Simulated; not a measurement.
All numbers below come from DFT PBE, scalar-relativistic, plane waves, PAW. Settings: cutoff 420 eV, Γ-centred meshes spaced at most about 0.3 Å⁻¹, and about 0.25 Å⁻¹ or finer for metals (2π included), Gaussian smearing. No spin polarisation.

These are static total energies at zero pressure.

Two forms of TiAl2N3 were relaxed alike.

A. Space group Pm (No. 6), monoclinic, a = 5.485 Å, b = 3.166 Å, c = 7.775 Å, β = 90.2°. Ti on its first site is surrounded by 4 N at 1.97–2.00 Å; Ti on its second site is surrounded by 4 N at 1.97–2.01 Å; Al on its first site is surrounded by 4 N at 1.93 Å; Al on its second site has 4 N at 1.91–1.93 Å; N on its first site has 2 Al at 1.90 Å and 2 Ti at 1.97–1.99 Å; 7 more sites not described.

B. Space group I4/mmm (No. 139), tetragonal, a = 2.915 Å, c = 12.616 Å. Ti has 6 N at 2.06–2.16 Å, 4 Ti at 2.92 Å and 8 Al at 2.96 Å; Al is surrounded by 6 N at 2.02–2.13 Å, 8 Al at 2.91–2.92 Å and 4 Ti at 2.96 Å; N on a site of symmetry 4/mmm is surrounded by 4 Ti at 2.06 Å and 2 Al at 2.13 Å; around N on a site of symmetry 4mm lie 5 Al at 2.02–2.06 Å and 1 Ti at 2.16 Å.

Question: Which is lower in energy, and by how much?

Answer: B is lower, by 45 meV/atom. A has Ti and Al ordered on zinc blende sites, space group Pm (No. 6), 11.3 Å³/atom and no gap on its mesh; B has Ti and Al ordered on rock salt sites, space group I4/mmm (No. 139), 8.9 Å³/atom and no gap. Counting N atoms around Al and Ti (those within 1.25 times the shortest such distance or 1.15 times the sum of covalent radii, 1.27 where that leaves under three), A has Ti 4, Al 4 and B has Ti 6, Al 6. The denser one is the lower, and pressure would at first widen the difference. Origin: A, invented, then shaken at random and relaxed again; B, invented. The lowest form computed isn't among them: it has Ti and Al ordered on rock salt sites, space group P-3m1 (No. 164), 8.9 Å³/atom and lies 42 meV/atom below the best shown.

Cells relaxed within their symmetry can be saddle points. Some types were kept out of the candidates beforehand, so the set may lack a known form.
